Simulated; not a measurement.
Relaxing ScF₂

The calculation used an electronic-structure code, DFT r2SCAN, scalar-relativistic, plane waves, PAW. Cutoff 500 eV, Γ-centred k mesh, Gaussian smearing, collinear spin, first started from parallel moments.

The start puts ScF₂ on the sites of a reported ZrH2 cell (I4/mmm, No. 139), with Sc in place of Zr, F in place of H, at a guessed volume.

```yaml
crystal:
  lattice:
    - [-1.98187, 1.98187, 2.50493]
    - [1.98187, -1.98187, 2.50493]
    - [1.98187, 1.98187, -2.50493]
  atoms:
    - { symbol: Sc, position: [0.00000, 0.00000, 0.00000] }
    - { symbol: F, position: [0.75000, 0.25000, 0.50000] }
    - { symbol: F, position: [0.25000, 0.75000, 0.50000] }
```

Cell and atoms relax at zero pressure; the relaxation can't lower the symmetry of the start. After a coarse first stage the cell is made exact in the group found at 0.06 Å.

Which crystal results?

It keeps I4/mmm (No. 139). Conventional cell: a = 3.783 Å, c = 5.040 Å. Sc has 8 F at 2.27 Å; F has 4 Sc at 2.27 Å, 2 F at 2.52 Å and 4 F at 2.68 Å.

```
Sc F
1.0
    -1.89169    1.89169    2.52012
     1.89169   -1.89169    2.52012
     1.89169    1.89169   -2.52012
Sc F
1 2
Direct
  0.00000 0.00000 0.00000
  0.75000 0.25000 0.50000
  0.25000 0.75000 0.50000
```

What are its volume, gap and moment?

The volume per atom is 12.02 Å³, the density is 3.82 g/cm³ and the gap on the 18×18×18 mesh is 0.05 eV. The net moment per atom is 0.33 μB and the largest site moment is 0.61 μB.

The final run used a 18×18×18 mesh on its 3-atom cell and 0.10 eV smearing. The magnetic state reached may not be the lowest. A structure relaxed within its symmetry needn't be a true minimum.

Cost: 3 runs of about 6.1 core-minutes in all, on Arm Neoverse V1 (shared hosts).